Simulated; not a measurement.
# LaAs: the band gap up the ladder of functionals

The task here is to estimate one member of a computed series from the others.

The runs shown are made with an electronic-structure code. PAW datasets, plane waves. Simulation only: spin-unpolarised, and no claim that this is the phase found in nature.

## The structure to begin with

The cell was relaxed beforehand with r2SCAN.

In-plane lattice: a = 4.947 Å, b = 4.947 Å, γ = 120.0°; thickness between the outer nuclei 0.00 Å. Around La lie 3 As at 2.86 Å; around As lie 3 La at 2.86 Å.

Coordinates:

```
La As
1.0
     4.94710    0.00000    0.00000
    -2.47355    4.28432    0.00000
     0.00000    0.00000   24.60000
La As
1 1
Direct
  0.33333 0.66667 0.33329
  0.66667 0.33333 0.33338
```
Two periodic directions, a and b.

The first run:

The input, input.yaml:

```yaml
crystal:
  lattice:
    - [4.9471038796, 0.0, 0.0]
    - [-2.4735519398, 4.2843176349, 0.0]
    - [0.0, 0.0, 24.6]
  atoms:
    - { symbol: La, position: [0.3333333333, 0.6666666667, 0.3332890364] }
    - { symbol: As, position: [0.6666666667, 0.3333333333, 0.3333776303] }
  periodic: [true, true, false]
kpoints:
  mp_grid: { grid: [6, 6, 1] }
  band_path:
    path:
      - [0, 0, 0]
      - [0.5, 0, 0]
      - [0.333333333333, 0.333333333333, 0]
      - [0, 0, 0]
    npoints: 10
hamiltonian:
  xc: pbe
scf:
  occupations: { method: fermi_dirac, width: 0.02 }
  n_extra_bands: 4
output:
  forces: true
  stress: true
  eigenvalues: true
```

Among the steps run: PBE band path; r2SCAN at the same geometry; Single point with HSE06; PBE+SOC at the same geometry; Single point with PBE0; LDA; Single point with HSE06+SOC; LC-ωPBE; Hartree-Fock at the same geometry.

One table of the session follows, with a row left open; its other results are not shown here.

| level | gap (eV) |
| --- | --- |
| PBE | 1.22 |
| r2SCAN | 1.62 |
| HSE06 | 1.96 |
| PBE+SOC | 1.17 |
| PBE0 | 2.66 |
| LDA | 1.15 |
| HSE06+SOC | ? |
| LC-ωPBE | 6.47 |
| Hartree-Fock | 6.31 |

Estimate the missing values for HSE06+SOC.

As computed: gap (eV): 1.90. In the column «gap (eV)» it lies between r2SCAN (1.62) and HSE06 (1.96).

Meshes: PBE 6×6×1, r2SCAN 6×6×1, HSE06 6×6×1, PBE+SOC 6×6×1, PBE0 6×6×1, LDA 6×6×1, HSE06+SOC 6×6×1, LC-ωPBE 6×6×1, Hartree-Fock 6×6×1.

The gap runs from 1.15 eV (LDA) to 6.47 eV (LC-ωPBE). Against HSE06, PBE is short by 0.74 eV, at 62 % of it, and r2SCAN 83 %. PBE0 lies 0.70 eV above HSE06, which differs from it by screening the long-range exchange.

To keep in mind: Warnings in the runs' records: stress scf threshold loose, stress exchange threshold loose.
